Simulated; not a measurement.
**Ag started on a Se site next to Se started in the widest void in rocksalt MgSe, 65 atoms, charge 0**

All numbers come from an electronic-structure code (PAW, plane waves, no spin–orbit coupling) at the single k point (¼, ¼, ¼) without its symmetry partners. The atoms were relaxed with PBEsol in a fixed cell; other functionals are single points on those atoms unless said otherwise. The valence top and gap of the host come from its small cell on a dense mesh, with the band extrema sought between the mesh points, lined up by the mean potential, PBEsol gap 1.78 eV, r²SCAN gap 2.50 eV.

Cell: a = 10.899 Å, b = 10.899 Å, c = 10.899 Å, α = 90.00°, β = 90.00°, γ = 90.00°.

Nearest atoms after relaxation, from the placed atom (for vacancies from the middle of the vacant sites): Se at 2.53 Å, Se at 2.54 Å, Se at 2.54 Å, Se at 2.54 Å, Mg at 2.67 Å, Mg at 2.67 Å, Mg at 2.68 Å, Mg at 2.70 Å.

Chemical potentials μ are those of reference phases of the elements at zero temperature by the same functional (the usual solids, diamond for C, grey Sn, and the molecules H2, N2, O2, F2, Cl2, Br2 and S8).

```tsv
functional	E(defect) − E(host) − Σ nμ + q·E_VBM (eV)	monopole (eV)	alignment (eV)	formation energy at E_F = VBM (eV)	moment (μB)	wall time, shared host
PBEsol	3.19	0.00	0.00	3.19	0.9	56 s on NVIDIA GB300 (relaxation)
```

Problem. Estimate the formation energy and moment that r²SCAN gives on these atoms.

Solution. 4.06 eV at E_F = VBM, moment 1.0 μB.

r²SCAN one-electron levels near the gap (the ten most localised at most), from the host's valence top:

| level (eV) | spin | filling | atoms sharing it | element of the atom with most weight |
| --- | --- | --- | --- | --- |
| -0.30 | up | 1.00 | 34.1 | spread |
| -0.29 | down | 1.00 | 34.0 | spread |
| -0.25 | up | 1.00 | 32.3 | spread |
| -0.25 | up | 1.00 | 32.3 | spread |
| -0.24 | down | 1.00 | 32.2 | spread |
| -0.24 | down | 1.00 | 32.2 | spread |
| -0.01 | up | 1.00 | 37.4 | spread |
| -0.01 | up | 1.00 | 37.4 | spread |
| 0.00 | down | 1.00 | 37.3 | spread |
| 0.00 | down | 1.00 | 37.3 | spread |

All elements are taken at their own reference at once; growth conditions shift these energies, within the limits that competing phases set.

One k point and a cell of this size can leave errors of several tenths of an eV in such numbers.
